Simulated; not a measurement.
The calculation used DFT PBE, scalar-relativistic, plane waves, PAW. Settings: cutoff 420 eV, Γ-centred meshes spaced at most about 0.3 Å⁻¹, and about 0.25 Å⁻¹ or finer for metals (2π included), Gaussian smearing. No spin polarisation.

All energies are static (0 K, no zero-point motion).

Compare these two cells of ZrB3As4, each relaxed at this level.

1.

```
CELL_PARAMETERS angstrom
4.32644 0.00000 0.00000
0.00000 3.34132 0.00000
-1.77810 0.00000 8.76007
ATOMIC_POSITIONS crystal
Zr 0.55381 0.00000 0.55812
B 0.68344 0.00000 0.13902
B 0.27423 0.50000 0.35483
B 0.35884 0.50000 0.88821
As 0.65582 0.00000 0.89682
As 0.97469 0.00000 0.34873
As 0.40611 0.50000 0.13903
As 0.09305 0.50000 0.67524
```

2.

```
CELL_PARAMETERS angstrom
-3.11231 3.11231 3.11231
3.11231 -3.11231 3.11231
3.11231 3.11231 -3.11231
ATOMIC_POSITIONS crystal
Zr 0.00000 0.00000 0.00000
B 0.00000 0.50000 0.50000
B 0.50000 0.00000 0.50000
B 0.50000 0.50000 0.00000
As 0.50000 0.50000 0.50000
As 0.00000 0.00000 0.50000
As 0.00000 0.50000 0.00000
As 0.50000 0.00000 0.00000
```

Problem. Which is lower in energy, and by how much?

Solution. Cell 1 is lower, by 0.92 eV/atom. Cell 1 has space group Pm (No. 6), 15.8 Å³/atom and no gap on its mesh; cell 2 has Zr and B ordered on caesium chloride sites, space group Im-3m (No. 229), 15.1 Å³/atom and no gap. The shortest distance is 2.02 Å (B–As) in cell 1 and 2.70 Å (B–As and Zr–As) in cell 2. The lower one is the more open, so pressure narrows the difference. Even the lower one lies +0.09 eV/atom against the reference forms of the elements (uncorrected), so neither is stable at this level. In cell 1, Zr has 2 B at 2.58 Å and 7 As at 2.81–2.97 Å; B on its first site has 4 As at 2.04–2.14 Å; As on its first site is surrounded by 3 B at 2.10–2.14 Å and 1 Zr at 2.97 Å; 5 more sites not described. In cell 2, Zr has 8 As at 2.70 Å and 6 B at 3.11 Å; B has 8 As at 2.70 Å, 2 Zr at 3.11 Å and 4 B at 3.11 Å; around As lie 2 Zr at 2.70 Å, 6 B at 2.70 Å and 6 As at 3.11 Å. Both come from invented guesses.

Cells relaxed within their symmetry can be saddle points.
